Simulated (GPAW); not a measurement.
CuO: band structure with PBE+U

CuO:

```
Cu O
1.0
     0.00000    2.32725    2.32725
     2.32725    0.00000    2.32725
     2.32725    2.32725    0.00000
Cu O
1 1
Direct
  0.00000 0.00000 0.00000
  0.25000 0.25000 0.25000
```

Measurements of this composition are mostly on another form, of space group No. 15.

```json
{"Program": "GPAW 26.7.0", "Task": "band structure", "Functional": "PBE", "Potentials or basis": "GPAW PAW data sets (gpaw-data 1.2.1)", "Cutoff": "800 eV", "Basis": "pw", "k mesh": "10 × 10 × 10", "Occupations": "fermi-dirac, width 0.05 eV", "Spin": "no spin polarisation", "Hubbard terms": "Cu d U = 1 eV", "Maxiter": "150", "Band path": "GXWKGLUWLK,UX", "Band points": "80"}
```

| Quantity | Value |
| --- | --- |
| Pressure | -8.4 GPa |
| Band gap along the path | none (metal or under the smearing width) |

Levels at the corners of the path, in eV from the Fermi level:
| point | band 6 | band 7 | band 8 | band 9 | band 10 |
| --- | --- | --- | --- | --- | --- |
| Γ | -1.97 | 0.74 | 0.74 | 0.74 | 1.04 |
| X | -1.78 | -1.36 | -1.03 | -1.03 | 5.91 |
| W | -1.96 | -1.65 | -1.44 | -0.60 | 7.60 |
| K | -1.87 | -1.58 | -1.05 | -0.64 | 7.15 |
| Γ | -1.97 | 0.74 | 0.74 | 0.74 | 1.04 |
| L | -1.86 | -1.71 | 0.00 | 0.00 | 5.98 |
| U | -1.87 | -1.58 | -1.05 | -0.64 | 7.15 |
| W | -1.96 | -1.65 | -1.44 | -0.60 | 7.60 |
| L | -1.86 | -1.71 | 0.00 | 0.00 | 5.98 |
| K | -1.87 | -1.58 | -1.05 | -0.64 | 7.15 |
| U | -1.87 | -1.58 | -1.05 | -0.64 | 7.15 |
| X | -1.78 | -1.36 | -1.03 | -1.03 | 5.91 |

Run time: 43 s on 1 thread of Arm Neoverse V2 (shared host), peak memory 0.26 GiB.

Caveat: with this Cu data set, volumes or pressures lay over 1.5 % or 2 GPa off other programs in two to four cells of ten; an odd number of electrons without spin polarisation forces a metal; a magnetic or distorted state may lie lower; the run has no spin polarisation; U without spin polarisation on a metal has little footing.
